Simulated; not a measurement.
## A P vacancy in wurtzite AlP, 95 atoms, charge 0

Level of theory: DFT, PBEsol, PAW, plane waves.

Command:

```sh
dft run in.yaml --threads 8 --pin off --max-ram 118750MiB --runs-dir r --events-out ev --progress --plain --backend cuda --devices 0, --max-vram 170GiB
```

The input less its lattice and atoms (starting moments on atoms near the defect: 1 μB in all):

```yaml
crystal:
  symmetry: { detect: false }
kpoints:
  mp_grid: { grid: [1, 1, 1], shift: [0.25, 0.25, 0.25] }
hamiltonian:
  xc: pbesol
magnetization:
  spin_polarized: true
scf:
  occupations: { method: fermi_dirac, width: 0.01 }
relax:
  f_tol: 0.03
  max_steps: 80
  escape_saddle: false
  adjacent_minimum: "off"
output:
  forces: true
  eigenvalues: true
  populations: true
```

Start:

```
Al P
1.0
    11.58500    0.00000    0.00000
     0.00000   13.37721    0.00000
     0.00000    0.00000   12.67598
Al P
48 47
Direct
  0.99762 0.16589 0.99648
  0.00073 0.16630 0.50042
  0.33289 0.16487 0.99920
  0.33174 0.16494 0.49920
  0.16396 0.41696 0.99923
  0.16514 0.41754 0.50007
  0.99832 0.66589 0.00131
  0.99826 0.66815 0.49901
  0.66543 0.16693 0.99855
  0.66691 0.16572 0.49788
  0.49912 0.41651 0.99671
  0.49955 0.41695 0.50073
  0.33362 0.66717 0.00035
  0.33413 0.66416 0.49860
  0.16651 0.91722 0.00012
  0.16811 0.91966 0.50216
  0.83377 0.41879 0.99953
  0.83120 0.41710 0.50147
  0.66484 0.66612 0.00275
  0.66481 0.66810 0.49862
  0.49864 0.91602 0.99961
  0.49782 0.91728 0.50192
  0.83324 0.91812 0.99968
  0.83401 0.91688 0.49937
  0.16742 0.08568 0.25088
  0.17163 0.08407 0.74695
  0.00009 0.33343 0.25047
  0.99930 0.33500 0.75146
  0.49787 0.08186 0.24935
  0.50094 0.08228 0.74924
  0.33305 0.33528 0.25315
  0.33376 0.33335 0.75035
  0.16646 0.58418 0.24865
  0.16500 0.58271 0.75177
  0.00057 0.83198 0.24970
  0.00130 0.83496 0.75055
  0.83391 0.08388 0.25126
  0.83215 0.08355 0.74974
  0.66819 0.33170 0.25317
  0.66594 0.33729 0.74714
  0.49971 0.58314 0.24796
  0.49969 0.58612 0.74920
  0.33457 0.83489 0.25080
  0.33484 0.83408 0.75164
  0.83310 0.58413 0.24782
  0.83392 0.58311 0.75017
  0.66765 0.83473 0.24889
  0.66733 0.83382 0.74823
  0.00041 0.16664 0.18734
  0.00114 0.16829 0.68683
  0.33362 0.16781 0.18896
  0.33447 0.16795 0.68467
  0.16563 0.41704 0.18719
  0.16747 0.41441 0.68624
  0.99762 0.66698 0.18617
  0.99949 0.66606 0.68999
  0.66499 0.16802 0.18744
  0.66784 0.16687 0.68635
  0.50038 0.41545 0.18645
  0.50024 0.41590 0.68943
  0.33010 0.66463 0.18857
  0.33338 0.66861 0.68707
  0.16672 0.91416 0.18849
  0.16414 0.91705 0.68590
  0.83125 0.41424 0.18883
  0.83185 0.41307 0.68958
  0.66575 0.66780 0.19091
  0.66640 0.66560 0.68895
  0.49780 0.91581 0.18894
  0.50057 0.91340 0.68767
  0.83680 0.91846 0.18924
  0.83393 0.91810 0.68541
  0.16634 0.08250 0.43870
  0.16894 0.08489 0.93622
  0.99959 0.33370 0.43824
  0.99985 0.33173 0.93943
  0.50321 0.08493 0.43983
  0.49994 0.08341 0.93838
  0.33117 0.33459 0.43808
  0.33361 0.33212 0.93943
  0.16422 0.58481 0.43560
  0.16866 0.58322 0.93691
  0.00048 0.83382 0.43919
  0.00006 0.83116 0.93668
  0.83242 0.08614 0.43831
  0.83079 0.08305 0.93840
  0.66396 0.33177 0.43801
  0.66855 0.33187 0.93857
  0.50103 0.58470 0.93911
  0.33527 0.83238 0.43481
  0.33386 0.83108 0.93716
  0.83243 0.58370 0.43535
  0.83458 0.58188 0.93682
  0.66602 0.83007 0.43551
  0.66732 0.83119 0.93891
```

Steps:

| step | energy less the first (eV) | largest force component (eV/Å) |
| --- | --- | --- |
| start | 0.000 | 0.840 |
| 1 | -0.758 | 0.292 |
| 2 | -0.886 | 0.166 |
| 3 | -0.926 | 0.249 |
| 4 | -0.982 | 0.173 |
| 5 | -1.011 | 0.120 |
| 6 | -1.021 | 0.045 |
| 7 | -1.022 | 0.056 |
| 8 | -1.023 | 0.042 |
| 9 | -1.023 | 0.006 |
| 10 | -1.023 | 0.006 |

End:

```
Al P
1.0
    11.58500    0.00000    0.00000
     0.00000   13.37721    0.00000
     0.00000    0.00000   12.67598
Al P
48 47
Direct
  0.00026 0.16621 0.00007
  0.99951 0.16285 0.49971
  0.33374 0.16751 0.00050
  0.33269 0.16709 0.50080
  0.16641 0.41691 0.00020
  0.16061 0.41515 0.49987
  0.00086 0.66679 0.99820
  0.99832 0.66791 0.50019
  0.66638 0.16789 0.00074
  0.66099 0.17291 0.49972
  0.50042 0.41999 0.00599
  0.48374 0.43688 0.50015
  0.33703 0.66565 0.00577
  0.34502 0.64558 0.50035
  0.16830 0.91637 0.00072
  0.17175 0.90973 0.49979
  0.83281 0.41721 0.99860
  0.82880 0.41519 0.49940
  0.66915 0.66756 0.00006
  0.65361 0.65915 0.47922
  0.50088 0.91617 0.99873
  0.49876 0.91459 0.49952
  0.83314 0.91690 0.99792
  0.83187 0.91704 0.49949
  0.16850 0.08341 0.25078
  0.16655 0.08243 0.74992
  0.99979 0.33341 0.24963
  0.99848 0.33232 0.75012
  0.50030 0.08414 0.24988
  0.49933 0.08369 0.75028
  0.33367 0.33586 0.25142
  0.33216 0.33444 0.75134
  0.17012 0.58347 0.25115
  0.16587 0.58270 0.75062
  0.00125 0.83411 0.24899
  0.99940 0.83318 0.74940
  0.83342 0.08509 0.25010
  0.83154 0.08314 0.74931
  0.66571 0.33618 0.25255
  0.66402 0.33450 0.75012
  0.51450 0.59016 0.27058
  0.49929 0.58329 0.75258
  0.33618 0.83189 0.25249
  0.33339 0.83136 0.75018
  0.83851 0.58336 0.24853
  0.82847 0.58373 0.74468
  0.66886 0.83639 0.24864
  0.66460 0.82960 0.74434
  0.00150 0.16655 0.18772
  0.99943 0.16531 0.68730
  0.33437 0.16892 0.18812
  0.33266 0.16749 0.68834
  0.16663 0.41728 0.18761
  0.16469 0.41612 0.68783
  0.00460 0.66741 0.18606
  0.99862 0.66627 0.68739
  0.66669 0.16924 0.18860
  0.66523 0.16786 0.68721
  0.50077 0.42451 0.19582
  0.49757 0.41847 0.68696
  0.34268 0.66385 0.19575
  0.33346 0.66445 0.68709
  0.16994 0.91628 0.18856
  0.16729 0.91531 0.68729
  0.83343 0.41682 0.18628
  0.83194 0.41569 0.68701
  0.67315 0.66946 0.18738
  0.66040 0.66346 0.67366
  0.50076 0.91741 0.18652
  0.49869 0.91686 0.68712
  0.83536 0.91883 0.18582
  0.83199 0.91591 0.68673
  0.16831 0.07879 0.43844
  0.16740 0.08312 0.93769
  0.99529 0.33000 0.43721
  0.99972 0.33303 0.93750
  0.49827 0.08256 0.43757
  0.50013 0.08355 0.93785
  0.32948 0.33493 0.43846
  0.33498 0.33501 0.93967
  0.16563 0.58203 0.43837
  0.16944 0.58408 0.93884
  0.99987 0.83424 0.43664
  0.00089 0.83402 0.93704
  0.82823 0.08561 0.43776
  0.83258 0.08415 0.93700
  0.65350 0.34387 0.43975
  0.66433 0.33481 0.93854
  0.50237 0.58450 0.93939
  0.33900 0.81921 0.43976
  0.33408 0.83135 0.93859
  0.83261 0.58147 0.43551
  0.83359 0.58381 0.93376
  0.66544 0.83197 0.43555
  0.66704 0.83261 0.93340
```

The run converged.

Time: 12 s of wall time on one NVIDIA GB200 with 8 processor threads, on a host shared with other runs; peak host memory 2.1 GiB.

Q: How much energy did the relaxation gain, and which atom moved most?

A: 1.02 eV in 10 steps, from a start with small random displacements; atom 41 (Al) moved 0.35 Å, the median atom 0.05 Å (drift of the whole cell removed).
